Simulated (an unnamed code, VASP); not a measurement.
# Two plane-wave programs on CsBr

```
Cs Br
1.0
     6.21573    0.00000    0.00000
    -3.10787    5.38298    0.00000
     0.00000    0.00000    7.26210
Cs Br
2 2
Direct
  0.33333 0.66667 0.93749
  0.66667 0.33333 0.43749
  0.33333 0.66667 0.43751
  0.66667 0.33333 0.93751
```

Alike in both runs: task single point; functional LDA; k mesh 6 × 6 × 4; no spin polarisation.

|  | VASP | unnamed code |
| --- | --- | --- |
| version | VASP 6.6.1 | unnamed code |
| potentials or method | VASP PAW LDA potentials, release 64 (Cs_sv, Br) | plane waves, PAW |
| plane-wave cutoff (eV) | 520 | 420 |
| occupations | gaussian, width 0.01 eV | fixed |
| valence electrons in the cell | 32 | 32 |

|  | VASP | unnamed code | unnamed code less VASP |
| --- | --- | --- | --- |
| gap on the k mesh at the Fermi level (eV) | 3.83 | 3.83 | -0.002 |

The unnamed code warned: «structure_snapped_to_symmetry».

Caveats: spin-orbit coupling is left out, which moves the levels of the heavy elements. A k mesh can miss the band edges.

How long it took:

|  | VASP | unnamed code |
| --- | --- | --- |
| wall time | not given | 103 s |
| run on | 1 core | 4 threads |
| processor | AMD EPYC 9R45 (Zen 5) | Arm Neoverse N1 |
| launch command | `mpirun -np 1 vasp_std > vasp.out` | `dft run input.yaml --threads 4 --pin off --max-ram 3686MiB --backend cpu --events-out ev --progress --plain --runs-dir out` |

Each time is that of a single run on a shared host, so it is rough. A time includes anything else that the run computed. The unnamed code was a development build. These times show the scale of the cost.
